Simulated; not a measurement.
The guess for Cd₄SeS₃ was proposed by analogy with related compounds (P-4m2, No. 115). Its size is a guess.

```xyz
8
Lattice="4.1600 0.0000 0.0000 0.0000 4.1600 0.0000 0.0000 0.0000 11.7600" Properties=species:S:1:pos:R:3 pbc="T T T"
Cd    2.0800    0.0000   10.2900
Cd    2.0800    0.0000    4.4100
Cd    0.0000    2.0800    7.3500
Cd    0.0000    2.0800    1.4700
Se    0.0000    0.0000    0.0000
S     2.0800    2.0800    8.8200
S     2.0800    2.0800    2.9400
S     0.0000    0.0000    5.8800
```

These are results of DFT PBE, scalar-relativistic, plane waves, PAW, not measurements. Cutoff 420 eV, Gaussian smearing, Γ-centred meshes. Cell and atoms relax first on a coarse mesh, the cell is then made exact in the group found at 0.06 to 0.08 Å, and last on a converged mesh; the steps can't lower the symmetry of their start. No spin polarisation.

A guess keeps its type if space group and coordination stay and the shape of the cell changes little (axis ratios within about 15 %, angles within 6°); the volume may change.

**Question.** Does it keep its structure type, or change into something else?

**Answer.** It keeps its type. The symmetry stays P-4m2 (No. 115). The volume per atom grows by 5.8 %, from 25.4 to 26.9 Å³. The shortest distance goes from 2.55 Å (Cd–S and Cd–Se) to 2.57 Å (Cd–S). The ratio c/a of the conventional cell changes by a factor of 1.00. Counting neighbours within 15 % of an atom's shortest distance, the start has Cd 4, S 4, Se 4 and the end Cd 4, S 4, Se 4.

Formation energies are uncorrected and refer to the elements' standard structures at the same level.

**Question.** At what energy does it end?

**Answer.** −0.648 eV/atom. A negative formation energy is needed for stability but isn't enough: competing phases decide.

The last run used a 6×6×4 mesh (in the run's order of axes) for its 8-atom cell and Gaussian smearing of 0.02 eV. The reference forms of S and Se are held partly by dispersion forces, which this level lacks. A later test with randomly moved atoms came back to the same energy, though modes that don't fit the test's cell weren't probed.

Timing: of two of the runs behind this (PBE cell relaxation; inputs of 8 atoms), the shorter needed 9.3 s of wall time and the longer 79 s, on one thread of Intel Xeon 6975P-C (Granite Rapids). Launch command: `dft run input.yaml --threads 1 --pin off --max-ram 2560MiB --backend cpu --events-out ev --progress --plain --runs-dir out`. The hosts were shared with other jobs. The program was a development build.
